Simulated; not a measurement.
Method: DFT PBE, scalar-relativistic, plane waves, PAW. Several structures of TePtSe3 were relaxed, and the powder pattern of one of them was computed from 10° to 70° in 2θ (λ = 1.5406 Å; lines under 1 % are left out).

Cu Kα1 powder pattern (kinematic, no thermal factors).
2θ (°) (relative intensity): 17.83 (41), 25.32 (91), 31.15 (18), 36.12 (100), 40.56 (22), 44.63 (41), 52.01 (70), 55.42 (11), 58.70 (18), 61.87 (7), 64.95 (24), 67.96 (5)

Question: Which structure gives it?
A.

```
Te Pt Se
1.0
     4.96950    0.00000    0.00000
     0.00000    4.96950    0.00000
     0.00000    0.00000    4.96950
Te Pt Se
1 1 3
Cartesian
  2.4847 2.4847 2.4847
  0.0000 0.0000 0.0000
  2.4847 0.0000 0.0000
  0.0000 2.4847 0.0000
  0.0000 0.0000 2.4847
```

B.

```
Te Pt Se
1.0
     3.81512    0.00000    0.00000
     0.00000    3.81512    0.00000
     0.00000    0.00000    9.61008
Te Pt Se
1 1 3
Direct
  0.00000 0.00000 0.50000
  0.00000 0.00000 0.00000
  0.50000 0.50000 0.50000
  0.50000 0.50000 0.88050
  0.50000 0.50000 0.11950
```

C.

```
Te Pt Se
1.0
     3.05378    1.76310    3.82280
    -3.05378    1.76310    3.82280
     0.00000   -3.52620    3.82280
Te Pt Se
1 1 3
Direct
  0.50000 0.50000 0.50000
  0.00000 0.00000 0.00000
  0.00000 0.00000 0.50000
  0.50000 0.00000 0.00000
  0.00000 0.50000 0.00000
```

D.

```
Te Pt Se
1.0
     4.95168    0.00000    0.00000
     0.00000    4.95168    0.00000
     0.00000    0.00000    6.60000
Te Pt Se
1 1 3
Direct
  0.00000 0.00000 0.87714
  0.50000 0.50000 0.16729
  0.00000 0.00000 0.51155
  0.00000 0.50000 0.10093
  0.50000 0.00000 0.10093
```

Answer: A. Its strongest line, at 2θ = 36.12°, has d = λ/(2 sin θ) = 2.485 Å and is the (2 0 0) reflection of the conventional Pm-3m cell with a = 4.969 Å. The others have their strongest lines at 18.4° (B); 37.4° (C); 22.4° (D).

The cells needn't be stable.
